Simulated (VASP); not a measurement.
## VASP 6.6.1 run: GaAs

INCAR

```
LMAXMIX = 6
LCHARG = .FALSE.
IBRION = -1
LREAL = .FALSE.
NELM = 58
NELECT = 17.98
SIGMA = 0.02
LASPH = .TRUE.
NBANDS = 16
PREC = Accurate
ENCUT = 520
LWAVE = .FALSE.
ISMEAR = -1
EDIFF = 1E-7
GGA = PE
ISIF = 2
NSW = 0
```

KPOINTS

```
KPOINTS created by Atomic Simulation Environment
0
Gamma
8 8 8
0 0 0
```

POSCAR

```
Ga As
 1.0000000000000000
     0.0407578471000000    2.8313466658999999    2.8313466658999999
     2.8313466658999999    0.0407578471000000    2.8313466658999999
     2.8313466658999999    2.8313466658999999    0.0407578471000000
 Ga  As
   1   1
Cartesian
  0.0055623797537126  0.0055623797537126  0.0055623797537126
  1.4203004149712875  1.4203004149712875  1.4203004149712872
```

The recommended PBE PAW datasets give the neutral cell 18 valence electrons.

Command

```
mpirun -np 1 vasp_std
```

Q: Predict the outcome of this run.

A: It converged. Results: pressure 4.1 GPa; largest force 0.04 eV/Å.

OSZICAR

```
N       E                     dE             d eps       ncg     rms          rms(c)
DAV:   1     0.815770450311E+02    0.81577E+02   -0.82352E+03  2144   0.145E+03
DAV:   2    -0.215051666438E+01   -0.83728E+02   -0.79990E+02  2376   0.307E+02
DAV:   3    -0.836670850237E+01   -0.62162E+01   -0.61929E+01  2464   0.651E+01
DAV:   4    -0.845700806688E+01   -0.90300E-01   -0.90287E-01  2552   0.864E+00
DAV:   5    -0.845827022613E+01   -0.12622E-02   -0.12621E-02  2592   0.919E-01    0.294E+00
DAV:   6    -0.832194328811E+01    0.13633E+00   -0.20399E-01  3224   0.807E+00    0.178E+00
DAV:   7    -0.830198544913E+01    0.19958E-01   -0.64232E-02  2544   0.188E+00    0.558E-01
DAV:   8    -0.830269397164E+01   -0.70852E-03   -0.10214E-02  2480   0.115E+00    0.113E-01
DAV:   9    -0.830307912046E+01   -0.38515E-03   -0.92186E-04  2504   0.349E-01    0.492E-02
DAV:  10    -0.830314212271E+01   -0.63002E-04   -0.73134E-05  2856   0.922E-02    0.266E-02
DAV:  11    -0.830318990856E+01   -0.47786E-04   -0.65996E-05  2328   0.625E-02    0.287E-03
DAV:  12    -0.830319020109E+01   -0.29253E-06   -0.13254E-06  2720   0.172E-02    0.144E-03
DAV:  13    -0.830319044112E+01   -0.24003E-06   -0.47702E-07  2488   0.456E-03    0.638E-04
DAV:  14    -0.830319043366E+01    0.74670E-08   -0.80496E-09  1952   0.743E-04
   1 F= -.83031904E+01 E0= -.83029583E+01  d E =-.464318E-03
```

Standard output (part)

```
POSCAR found type information on POSCAR GaAs
 POSCAR found :  2 types and       2 ions
 LDA part: xc-table for (Slater+PW92), standard interpolation
 POSCAR, INCAR and KPOINTS ok, starting setup
 WAVECAR not read
 entering main loop
 the old and the new charge density differ
    0.294E+00
```

The cell is charged and sits in a uniform background.

On sound settings PBE gives a gap of 0.58 eV on its mesh and a pressure of 4.8 GPa for the intended cell.

Timing: the VASP run behind this (2 atoms in its input) took 20 s of wall time on one MPI rank of Intel Xeon 6975P-C. The host was shared with other jobs.
